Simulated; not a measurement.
A run on an ordered 4-atom cell of BiB2As on the zincblende lattice (R3m) left the output below. It starts from the PBE relaxation's end cell.

Structure:
```
As Bi B
1.0
     1.82753    1.05512    5.99483
    -1.82753    1.05512    5.99483
     0.00000   -2.11025    5.99483
As Bi B
1 1 2
Direct
  0.00183 0.00183 0.00183
  0.49928 0.49928 0.49928
  0.63272 0.63272 0.63272
  0.11617 0.11617 0.11617
```

The log, with set-up remarks and timings taken out:
```
Functional definition: r2SCAN
Crystal: 4 atoms, lattice volume = 69.358 Å³
Basis set: ecut = 500 eV, 1779 PW (Γ), FFT grids on a1−a3, a2−a3, a3
Bands: 22, of which v1, the nominal top of the filled ones, is band 18 counted from 1 (17 counted from 0)
Symmetry: 6 space group operations
Space group: R3m (ITA 160)
k-points: 65 of 512 (time reversal used)
preconditioner: auto → Resta (q_TF=auto, 2.446 Å⁻¹)  ε∞=4.2  [insulator: Δε(μ)=0.535 eV  σ=0.020 eV  ℏωp=17.8 eV]
relax step 1: F+E_penalty+E_count = -17586.85828220 eV  max|allowed force component| = 8.034e-2 eV/Å  Δτ_max = 0.0000 Å  P = -1.648 GPa  Ω = 69.358 Å³
relax step 2: F+E_penalty+E_count = -17586.86309214 eV  max|allowed force component| = 1.265e-1 eV/Å  Δτ_max = 0.0092 Å  P = +0.384 GPa  Ω = 68.027 Å³
relax step 3: F+E_penalty+E_count = -17586.86419100 eV  max|allowed force component| = 6.549e-2 eV/Å  Δτ_max = 0.0099 Å  P = +0.058 GPa  Ω = 68.192 Å³
relax step 4: F+E_penalty+E_count = -17586.86434264 eV  max|allowed force component| = 6.842e-3 eV/Å  Δτ_max = 0.0032 Å  P = -0.034 GPa  Ω = 68.271 Å³
relax step 5: F+E_penalty+E_count = -17586.86435357 eV  max|allowed force component| = 2.979e-3 eV/Å  Δτ_max = 0.0002 Å  P = -0.001 GPa  Ω = 68.251 Å³
relax step 6: F+E_penalty+E_count = -17586.86417942 eV  max|allowed force component| = 2.930e-3 eV/Å  Δτ_max = 0.0000 Å  P = -0.003 GPa  Ω = 68.251 Å³  (SCF on a basis re-selected at this cell)
Free energy (F): -17586.864179 eV
Fermi energy:    11.456329 eV
--- Per-component energies (eV) ---
  E_band       = -324.756824
  E_kinetic    = 497.373085
  E_local      = -3303.998917
  E_nonlocal   = -84.391422
  E_hartree    = 1476.306033
  E_xc         = -274.230898
  E_vxc        = -317.933691
  E_paw        = -12700.383921
  E_vpaw       = -86.944171
  E_vtau       = 18.526543
  E_ewald      = -3196.919108
  E_core_change = -0.618745
--- Forces (eV/Å), atoms counted from 1 ---
  atom   1  As      0.00000      0.00000    -0.00293
  atom   2  Bi      0.00000      0.00000      0.00276
  atom   3  B       0.00000      0.00000    -0.00060
  atom   4  B       0.00000      0.00000      0.00077
--- Stress (GPa, compression-positive) ---
       -0.015619       0.000000       0.000000
        0.000000      -0.015619       0.000000
        0.000000       0.000000       0.021007
  P = ⅓ Tr σ = -0.0034 GPa (-0.034 kbar)
--- Relaxed structure (5 steps of the walk, 5 accepted, 1 SCFs on fresh bases) ---
  F+E_penalty+E_count = -17586.86417942 eV   max|allowed force component| = 2.930e-3 eV/Å
  cell:  # Å, volume = 68.2505 Å³
    - [1.817752, 1.049480, 5.962743]
    - [-1.817752, 1.049480, 5.962743]
    - [0.000000, -2.098959, 5.962743]
  atoms:
    - { symbol: As, position: [0.001915, 0.001915, 0.001915] }
    - { symbol: Bi, position: [0.499222, 0.499222, 0.499222] }
    - { symbol: B, position: [0.632664, 0.632664, 0.632664] }
    - { symbol: B, position: [0.116200, 0.116200, 0.116200] }
```

Q: Reconstruct the input.

A:
```yaml
crystal:
  # lattice and atoms as above
kpoints:
  mp_grid: { grid: [8, 8, 8] }
hamiltonian:
  xc: r2scan
scf:
  occupations: { method: fermi_dirac, width: 0.02 }
relax:
  f_tol: 0.005
  cell: {}
```
The term E_vtau belongs to a meta-GGA, which reads the kinetic-energy density. The relax steps with a changing cell volume need the relax block with cell. Keys that aren't typed take their defaults; thresholds and the kind of smearing can't be read off these lines.

Command: `dft run input.yaml --threads 2 --pin off --max-ram 2211MiB --backend cpu --events-out ev --progress --plain --runs-dir out`. Wall time 41 s on 2 threads of Intel(R) Xeon(R) Platinum 8375C CPU @ 2.90GHz (Ice Lake), with other jobs on the host, load about 0.4 per core; peak host memory 0.6 GiB.

(Calculated; spin-unpolarised; the phase may be known or hypothetical.)
